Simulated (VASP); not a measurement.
# RuN (F-43m) in VASP: a series of runs

One crystal, RuN, is run at these levels: r2SCAN+U, LDA+U; tasks: single point.

Everything below comes from runs of VASP 6.6.1. Logs are shortened: lines on timing, memory, paths and dates and some standing lists are left out, and cuts for length are marked.

**1. The structure**

The structure is cubic, space group F-43m (No. 216). The conventional cell has a = 4.895 Å, b = 4.895 Å, c = 4.895 Å, α = 90.00°, β = 90.00°, γ = 90.00°. Around Ru (site symmetry -43m) lie 4 N at 2.12 Å. N (site symmetry -43m) has 4 Ru at 2.12 Å as nearest neighbours.

The cell comes from a database or a generator and needn't be the stable form of this composition.

**2. Single point, r2SCAN+U**

INCAR reads:

```
PREC     = Accurate       # precision mode
ENCUT    = 520            # plane-wave cutoff, eV
EDIFF    = 1E-6           # SCF threshold, eV
ISMEAR   = 0              # smearing method
SIGMA    = 0.05           # smearing width, eV
LREAL    = False          # projectors in reciprocal space
LASPH    = True           # aspherical terms in the spheres
NELM     = 80             # most SCF steps
ALGO     = Normal         # electronic algorithm
ISIF     = 2              # what is computed and relaxed
LWAVE    = False          # write WAVECAR
LCHARG   = False          # write CHGCAR
LMAXMIX  = 4              # l up to which the mixer works
LDAU     = True           # DFT+U
LDAUTYPE = 2            
LDAUL    = 2 -1           # shell
LDAUU    = 2 0            # U, eV
LDAUJ    = 0 0          
LDAUPRINT= 1            
METAGGA  = R2SCAN         # meta-GGA
LMIXTAU  = True         
NBANDS   = 16             # bands
```

KPOINTS reads:

```
Automatic mesh
0
Gamma
  7 7 7
```

POSCAR reads:

```
RuN
1.0
    0.0000000000      2.4474395000      2.4474395000
    2.4474395000      0.0000000000      2.4474395000
    2.4474395000      2.4474395000      0.0000000000
Ru N
1 1
Direct
    0.0000000000      0.0000000000      0.0000000000
    0.2500000000      0.2500000000      0.2500000000
```

Potentials or basis: VASP PAW PBE potentials, release 64 (Ru_pv, N).

Launch:

```sh
$ cat potpaw_PBE.64/Ru_pv/POTCAR potpaw_PBE.64/N/POTCAR > POTCAR
$ mpirun -np 1 vasp_std > vasp.out
```

OUTCAR:

```text
PREC = Accurate
   ENCUT = 520
   EDIFF = 1E-6
   ISMEAR = 0
   LREAL = False
   LASPH = True
   NELM = 80
   ISIF = 2
   METAGGA = R2SCAN

 ion  position               nearest neighbor table
   1  0.000  0.000  0.000-   2 2.12   2 2.12   2 2.12   2 2.12
   2  0.250  0.250  0.250-   1 2.12   1 2.12   1 2.12   1 2.12

  LATTYP: Found a face centered cubic cell.
 ALAT       =     4.8948790000

  Lattice vectors:

 A1 = (   0.0000000000,   2.4474395000,   2.4474395000)
 A2 = (   2.4474395000,   0.0000000000,   2.4474395000)
 A3 = (   2.4474395000,   2.4474395000,   0.0000000000)

Analysis of symmetry for initial positions (statically):
=====================================================================
 Subroutine PRICEL returns:
 Original cell was already a primitive cell.

 Routine SETGRP: Setting up the symmetry group for a
 face centered cubic supercell.

 Subroutine GETGRP returns: Found 24 space group operations
 (whereof 24 operations were pure point group operations)
 out of a pool of 48 trial point group operations.

The static configuration has the point symmetry T_d .

Analysis of symmetry for dynamics (positions and initial velocities):
=====================================================================
 Subroutine PRICEL returns:
 Original cell was already a primitive cell.

 Routine SETGRP: Setting up the symmetry group for a
 face centered cubic supercell.

 Subroutine GETGRP returns: Found 24 space group operations
 (whereof 24 operations were pure point group operations)
 out of a pool of 48 trial point group operations.

The dynamic configuration has the point symmetry T_d .

 Subroutine INISYM returns: Found 24 space group operations
 (whereof 24 operations are pure point group operations),
 and found     1 'primitive' translations

----------------------------------------------------------------------------------------

                                     Primitive cell

  volume of cell :      29.3201

  direct lattice vectors                    reciprocal lattice vectors
     0.000000000  2.447439500  2.447439500    -0.204295142  0.204295142  0.204295142
     2.447439500  0.000000000  2.447439500     0.204295142 -0.204295142  0.204295142
     2.447439500  2.447439500  0.000000000     0.204295142  0.204295142 -0.204295142

  length of vectors
     3.461202134  3.461202134  3.461202134     0.353849566  0.353849566  0.353849566

  position of ions in fractional coordinates (direct lattice)
     0.000000000  0.000000000  0.000000000
     0.250000000  0.250000000  0.250000000

  ion indices of the primitive-cell ions
   primitive index   ion index
                 1           1
                 2           2

----------------------------------------------------------------------------------------

 KPOINTS: Automatic mesh

Automatic generation of k-mesh.
 Grid dimensions read from file:
 generate k-points for:    7    7    7

 Generating k-lattice:

  Cartesian coordinates                     Fractional coordinates (reciprocal lattice)
    -0.029185020  0.029185020  0.029185020     0.142857143  0.000000000  0.000000000
     0.029185020 -0.029185020  0.029185020     0.000000000  0.142857143  0.000000000
     0.029185020  0.029185020 -0.029185020     0.000000000  0.000000000  0.142857143

  Length of vectors
     0.050549938  0.050549938  0.050549938

  Shift w.r.t. Gamma in fractional coordinates (k-lattice)
     0.000000000  0.000000000  0.000000000

 Subroutine IBZKPT returns following result:
 ===========================================

 Found     20 irreducible k-points:

 Following reciprocal coordinates:
            Coordinates               Weight
[... 38 lines left out ...]
   EDIFF  = 0.1E-05   stopping-criterion for ELM
   LREAL  =      F    real-space projection
   EDIFFG = 0.1E-04   stopping-criterion for IOM
   NSW    =      0    number of steps for IOM
   IBRION =     -1    ionic relax: 0-MD 1-quasi-New 2-CG
   NFREE  =      0    steps in history (QN), initial steepest desc. (CG)
   ISIF   =      2    stress and relaxation
   ISYM   =      2    0-nonsym 1-usesym 2-fastsym
   POTIM  = 0.5000    time-step for ionic-motion
   TEBEG  =    0.0;   TEEND  =   0.0 temperature during run
   PSTRESS=    0.0 pullay stress
   NELECT =      19.0000    total number of electrons
   NUPDOWN=      -1.0000    fix difference up-down
   EMIN   =  10.00;   EMAX   =-10.00  energy-range for DOS
   EFERMI =   0.00;   METHOD = LEGACY
   ISMEAR =     0;   SIGMA  =   0.05  broadening in eV -4-tet -1-fermi 0-gaus
   EFERMI_NEDOS =   21; number of points for ismear=-14 and -15
   IALGO  =     38    algorithm
   IMIX   =      4    mixing-type and parameters
     AMIX     =   0.40;   BMIX     =  1.00
     AMIX_MAG =   1.60;   BMIX_MAG =  1.00
  volume/ion in A,a.u.               =      14.66        98.93
  Fermi-wavevector in a.u.,A,eV,Ry     =   1.416677  2.677131 27.306522  2.006973
  Thomas-Fermi vector in A             =   2.537986
   LORBIT       =      0    0 simple, 1 ext, 2 COOP (PROOUT), +10 PAW based schemes
 LDA+U is selected, type is set to LDAUTYPE =  2
   angular momentum for each species LDAUL =     2   -1
   U (eV)           for each species LDAUU =   2.0  0.0
   J (eV)           for each species LDAUJ =   0.0  0.0
   METAGGA = R2SCAN    functional components
   LHFCALC =     F    Hartree Fock is set to
   AEXX    =    0.0000 exact exchange contribution
   IVDW    =     0    specifies the selected vdW correction
   LEPSILON=     F    determine dielectric tensor
   LRPA    =     F    only Hartree local field effects (RPA)
 non-spin polarized calculation
 Gauss-broadening in eV      SIGMA  =   0.05
  energy-cutoff  :      520.00
  volume of cell :       29.32
 maximum number of plane-waves:       801
 NGX is ok and might be reduce to    28
   NGX = 13   NGY = 13   NGZ = 13

 number of electron      19.0000001 magnetization

 Free energy of the ion-electron system (eV)
  ---------------------------------------------------
  ext. energy  EPLUGINS =         0.00000000
  ---------------------------------------------------
  free energy    TOTEN  =       -39.63384617 eV

  energy without entropy =      -39.63053700  energy(sigma->0) =      -39.63219159

atom =   1  type =  1  l = 2

 onsite density matrix

spin component  1

  0.4526  0.0000 -0.0000 -0.0000  0.0000
  0.0000  0.4526  0.0000  0.0000 -0.0000
 -0.0000  0.0000  0.8114  0.0000 -0.0000
 -0.0000  0.0000  0.0000  0.4526 -0.0000
  0.0000 -0.0000 -0.0000 -0.0000  0.8114

spin component  2

  0.4526  0.0000 -0.0000 -0.0000  0.0000
  0.0000  0.4526  0.0000  0.0000 -0.0000
 -0.0000  0.0000  0.8114  0.0000 -0.0000
 -0.0000  0.0000  0.0000  0.4526 -0.0000
  0.0000 -0.0000 -0.0000 -0.0000  0.8114

 occupancies and eigenvectors

  o =  0.4526  v =  0.0000  0.9984 -0.0000 -0.0564  0.0000  0.0000  0.0000  0.0000  0.0000  0.0000      0.0000  0.0000  0.0000  0.0000  0.0000  0.0000  0.0000  0.0000  0.0000  0.0000
  o =  0.4526  v =  0.0000  0.0564  0.0000  0.9984 -0.0000  0.0000  0.0000  0.0000  0.0000  0.0000      0.0000  0.0000  0.0000  0.0000  0.0000  0.0000  0.0000  0.0000  0.0000  0.0000
  o =  0.4526  v =  0.0000  0.0000  0.0000  0.0000  0.0000  0.0000  0.9984 -0.0000 -0.0564  0.0000      0.0000  0.0000  0.0000  0.0000  0.0000  0.0000  0.0000  0.0000  0.0000  0.0000
  o =  0.4526  v =  0.0000  0.0000  0.0000  0.0000  0.0000  0.0000  0.0564  0.0000  0.9984 -0.0000      0.0000  0.0000  0.0000  0.0000  0.0000  0.0000  0.0000  0.0000  0.0000  0.0000
  o =  0.4526  v =  0.0000  0.0000  0.0000  0.0000  0.0000  1.0000  0.0000  0.0000  0.0000  0.0000      0.0000  0.0000  0.0000  0.0000  0.0000  0.0000  0.0000  0.0000  0.0000  0.0000
  o =  0.4526  v =  1.0000  0.0000  0.0000  0.0000  0.0000  0.0000  0.0000  0.0000  0.0000  0.0000      0.0000  0.0000  0.0000  0.0000  0.0000  0.0000  0.0000  0.0000  0.0000  0.0000
  o =  0.8114  v =  0.0000  0.0000  0.0000  0.0000  0.0000  0.0000  0.0000  0.1805 -0.0000  0.9836      0.0000  0.0000  0.0000  0.0000  0.0000  0.0000  0.0000  0.0000  0.0000  0.0000
  o =  0.8114  v =  0.0000  0.0000  0.1805 -0.0000  0.9836  0.0000  0.0000  0.0000  0.0000  0.0000      0.0000  0.0000  0.0000  0.0000  0.0000  0.0000  0.0000  0.0000  0.0000  0.0000
  o =  0.8114  v =  0.0000  0.0000  0.0000  0.0000  0.0000  0.0000 -0.0000 -0.9836  0.0000  0.1805      0.0000  0.0000  0.0000  0.0000  0.0000  0.0000  0.0000  0.0000  0.0000  0.0000
  o =  0.8114  v =  0.0000 -0.0000 -0.9836  0.0000  0.1805  0.0000  0.0000  0.0000  0.0000  0.0000      0.0000  0.0000  0.0000  0.0000  0.0000  0.0000  0.0000  0.0000  0.0000  0.0000

 number of electron      19.0000000 magnetization

 Free energy of the ion-electron system (eV)
  ---------------------------------------------------
  ext. energy  EPLUGINS =         0.00000000
  ---------------------------------------------------
  free energy    TOTEN  =       -31.24262776 eV

  energy without entropy =      -31.24051168  energy(sigma->0) =      -31.24156972

 E-fermi :   6.2629     XC(G=0): -11.9609

 val. band max:        6.0206209022   @ k =   0.4286   0.0000   0.0000
 cond. band min:       6.2863502016   @ k =  -0.2857   0.2857   0.0000
 fundamental gap:      0.2657292993
 Fermi energy:         6.2628664466

 k-point     1 :       0.0000    0.0000    0.0000
  band No.  band energies     occupation
      1     -37.9652      2.00000
      2     -37.9652      2.00000
      3     -37.9652      2.00000
      4      -9.9255      2.00000
      5       0.6966      2.00000
      6       0.6966      2.00000
[... 357 lines left out ...]
      3     -37.9948      2.00000
      4      -9.0858      2.00000
      5       0.5021      2.00000
      6       1.5750      2.00000
[... 8 lines left out ...]
     15      16.3939      0.00000
     16      17.2169      0.00000

------------------------ aborting loop because EDIFF is reached ----------------------------------------

  FORCE on cell =-STRESS in cart. coord.  units (eV):
  Direction    XX          YY          ZZ          XY          YZ          ZX
  --------------------------------------------------------------------------------------
  -------------------------------------------------------------------------------------
  Total       -6.8634308     -6.8634308     -6.8634308      0.0000000      0.0000000      0.0000000
  in kB     -375.0472199   -375.0472199   -375.0472199      0.0000000      0.0000000      0.0000000
  external PRESSURE =    -375.0472199 kB  Pullay stress =       0.0000000 kB

 VOLUME and BASIS-vectors are now :
 -----------------------------------------------------------------------------
  energy-cutoff  :      520.00
  volume of cell :       29.32
      direct lattice vectors                 reciprocal lattice vectors
     0.000000000  2.447439500  2.447439500    -0.204295142  0.204295142  0.204295142
     2.447439500  0.000000000  2.447439500     0.204295142 -0.204295142  0.204295142
     2.447439500  2.447439500  0.000000000     0.204295142  0.204295142 -0.204295142

 POSITION                                       TOTAL-FORCE (eV/Angst)
 -----------------------------------------------------------------------------------
      0.00000      0.00000      0.00000        -0.000000      0.000000      0.000000
      1.22372      1.22372      1.22372         0.000000     -0.000000     -0.000000
 -----------------------------------------------------------------------------------
    total drift:                               -0.000001     -0.000001     -0.000001

  FREE ENERGIE OF THE ION-ELECTRON SYSTEM (eV)
  ---------------------------------------------------
  free  energy   TOTEN  =       -31.2426277568 eV

  energy  without entropy=      -31.2405116774  energy(sigma->0) =      -31.24156972
```

It took 51 s on 1 thread of Intel Xeon Platinum 8375C at 2.90GHz (Ice Lake), shared host; peak memory 0.16 GiB.

Results:

```yaml
Free_energy: -31.2426 eV
Pressure: -37.5 GPa
Band_gap_on_the_k_mesh: none (metal or under the smearing width)
```

Eigenvalues of the final occupation matrices:
```csv
site,spin,trace,eigenvalues
site 1 d,1,2.98,0.45 0.45 0.45 0.81 0.81
site 1 d,2,2.98,0.45 0.45 0.45 0.81 0.81
```

Caveat: the pressure on the cell as given is tens of GPa; the PAW data sets were made with another functional, which shifts forces and pressure a little; U without spin polarisation on a metal has little footing.

**3. Single point, LDA+U**

INCAR reads:

```
SYSTEM = RuN
PREC = Accurate
ENCUT = 520
EDIFF = 1E-6
ISMEAR = 0
SIGMA = 0.05
LREAL = .False.
LASPH = .True.
NELM = 80
ALGO = Normal
ISIF = 2
LWAVE = .False.
LCHARG = .False.
LMAXMIX = 4
LDAU = .True.
LDAUTYPE = 2
LDAUL = 2 -1
LDAUU = 7 0
LDAUJ = 0 0
LDAUPRINT = 1
GGA = CA
NBANDS = 16
```

KPOINTS reads:

```
Automatic mesh
0
Gamma
  7 7 7
  0 0 0
```

POSCAR is that of step 2.

Potentials or basis: VASP PAW LDA potentials, release 64 (Ru_pv, N).

Launch:

```sh
$ cat potpaw_LDA.64/Ru_pv/POTCAR potpaw_LDA.64/N/POTCAR > POTCAR
$ mpirun -np 1 vasp_std > vasp.out
```

It took 11 s on 1 thread of Intel Xeon Platinum 8488C (Sapphire Rapids), shared host; peak memory 0.14 GiB.

It converged, with:

```yaml
Free_energy: -11.0035 eV
Pressure: -40.1 GPa
Band_gap_on_the_k_mesh: none (metal or under the smearing width)
```

Levels at points of the mesh, in eV from the Fermi level:
| k point | band 5 | band 6 | band 7 | band 8 | band 9 | band 10 | band 11 | band 12 | band 13 | band 14 |
| --- | --- | --- | --- | --- | --- | --- | --- | --- | --- | --- |
| (0.00, 0.00, 0.00) | -4.79 | -4.79 | -4.79 | -3.27 | -3.27 | 1.37 | 4.01 | 4.01 | 4.01 | 10.56 |

Eigenvalues of the final occupation matrices:
| site | spin | trace | eigenvalues |
| --- | --- | --- | --- |
| site 1 d | 1 | 2.98 | 0.41 0.41 0.41 0.88 0.88 |
| site 1 d | 2 | 2.98 | 0.41 0.41 0.41 0.88 0.88 |

Caveat: the pressure on the cell as given is tens of GPa; U without spin polarisation on a metal has little footing.
